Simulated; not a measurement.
Input deck for the program, then the block of the output on the nuclei.

The cell is a structure deposited in the COD, relaxed with PBE at fixed cell and then changed (z stretched by 3 %, ions relaxed).

```yaml
crystal:
  lattice:
    - [0.0, 3.01, 3.1003]
    - [3.01, 0.0, 3.1003]
    - [3.01, 3.01, 0.0]
  atoms:
    - { symbol: Sn, position: [0.0, 0.0, 0.0] }
    - { symbol: Se, position: [0.5, 0.5, 0.5] }
kpoints:
  mp_grid: { grid: [13, 13, 13] }
scf:
  occupations: { method: fermi_dirac, width: 0.02 }
hamiltonian:
  xc: pbe
  pseudopotentials: { kind: paw }
output:
  forces: true
  stress: true
  populations: true
  efg: { quadrupole_moments_barn: { Sn: -0.132 }, contact_densities: true }
  write_density: true
  write_potential: true
  elf: true
  volumetric_format: npy
relax:
  f_tol: 0.02
  max_steps: 60
```

The quadrupole moment typed for Sn is that of the 23.9 keV Mössbauer state of ¹¹⁹Sn; the ground state has I = 1/2 and no quadrupole moment.

```sh
dft run input.yaml --threads 1 --pin off --max-ram 3072MiB --backend cpu --events-out ev --progress --plain --runs-dir out
```

The run relaxes the ions first, and the block belongs to the relaxed positions.

Of the output, the block on the nuclei alone is shown; the set-up, the SCF iterations, energies, forces and stress are cut.

```
--- PAW observables at the nuclei: V_zz in 10²¹ V/m², potentials from the cell's mean, atoms counted from 1 ---
  atom   1  Sn V_zz =    +4.192653   η = 0.0000   by run symmetry: allowed   C_q = -13.3819 MHz
            electrostatic potential = -8170.965838 V   contact ρ = 1236488.346569 e/Å³
  atom   2  Se V_zz =    +0.204951   η = 0.0000   by run symmetry: allowed
            electrostatic potential = -4711.086241 V   contact ρ = 262889.241765 e/Å³
```

The relaxation (1 step) took 8 s of wall time (8 s of CPU time) and 0.6 GiB at its peak, on 1 thread of Intel Xeon 6975P-C (Granite Rapids) (x86_64; 16 cores open to the job, memory cap 3.0 GiB, no GPU), a shared host with a load of 0.1 a core.

Without spin–orbit coupling (the program notes it for Sn) the gradients can shift by some per cent, and by up to a factor of two, as the program warns. With a gap of 0.4 eV on this mesh, the gradients can still move by some per cent as the k-mesh gets denser.
